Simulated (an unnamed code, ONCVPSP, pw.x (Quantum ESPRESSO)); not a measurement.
# Equation-of-state test of one ONCV potential (protactinium)

* Element: protactinium
* Generator: ONCVPSP 4.0.1
* Type: optimised norm-conserving Vanderbilt (ONCV)
* Functional: PBE
* Relativity: scalar-relativistic
* Frozen core: [Xe] 4f14 5d10
* Valence charge: 13
* Reference configuration: 5f2 6s2 6p6 6d1 7s2
* Partial waves: 6s+7s: rc 2.15 bohr, ncon 3, nbas 6, qcut 4.4 1/bohr, 2 projectors; 6p: rc 2.95 bohr, ncon 4, nbas 7, qcut 5 1/bohr, 2 projectors, debl 2.8 Ha; 6d: rc 4.00 bohr, ncon 4, nbas 9, qcut 3.7 1/bohr, 2 projectors, debl 4 Ha; 5f: rc 1.55 bohr, ncon 3, nbas 7, qcut 11.4 1/bohr, 1 projector
* Local potential: polynomial inside 1.15 bohr (lpopt 2, dvloc0 1 Ha)
* Core correction: none

Atomic tests: cutoffs needed: 45 Ha and 51 Ha (the cutoffs (Ha) at which the residual kinetic energy of the hardest occupied pseudo-wave falls to 1 and 0.1 mHa per electron); ghost test: no bound ghost flagged; GHOST(+) flagged for s at 3.8 eV, p at 82.3 eV; configuration tests: 1 of 4 tests not solved or not reliable.

Crystal test: fcc Pa in pw.x 7.5, no spin, 12³ k-points, Fermi–Dirac smearing 0.01 Ry, cutoffs 120/480 Ry. The reference is all-electron LAPW (unnamed code) with the same functional, mesh and smearing; V0 and B0 come from Birch–Murnaghan fits to the pressures at five volumes. Errors are pseudo minus all-electron; Δ is the rms difference of the E(V) curves that follow from these fits, minima aligned, over ±6 % about the mean V0. Mesh and smearing are coarse, so the numbers serve the comparison and aren't converged zero-temperature values; the lattice is a test structure that the element need not adopt.

All-electron: a0 = 4.665 Å (V0 = 25.38 Å³/atom), B0 = 92.7 GPa.

**Question.** How far does the potential miss the all-electron equation of state?

**Answer.** mean pressure error (GPa): -0.16; a0 (Å): 4.663; a0 error (%): -0.05; B0 error (%): -1.8; Δ (meV/atom): 0.8. The largest radius (4.00 bohr) exceeds half the bond length (3.11 bohr), so the spheres overlap, which is one possible source of error among others. The generator flags a localised state at positive energy (s at 4 eV). Atomic configuration tests: 1 of 4 tests not solved or not reliable.

| V (Å³/atom) | P all-electron (GPa) | P pseudo (GPa) |
| --- | --- | --- |
| 23.947 | 6.09 | 5.80 |
| 24.577 | 3.20 | 2.99 |
| 25.207 | 0.66 | 0.51 |
| 25.837 | -1.58 | -1.68 |
| 26.467 | -3.55 | -3.60 |

**Question.** At the middle volume, how do free energy and pressure move when the wave cutoff is lowered (ecutrho kept at four times it)?

**Answer.**

| cutoff (Ry) | shift of F (meV/atom) | shift of P (GPa) |
| --- | --- | --- |
| 72 | +293.3 | -9.36 |
| 96 | +10.8 | -0.70 |

The run at the middle volume (72 k-points, 16 iterations) took about 87 s on one core of a shared host (AMD EPYC 7R13 Processor, 48 threads, 185 GiB, load 16).
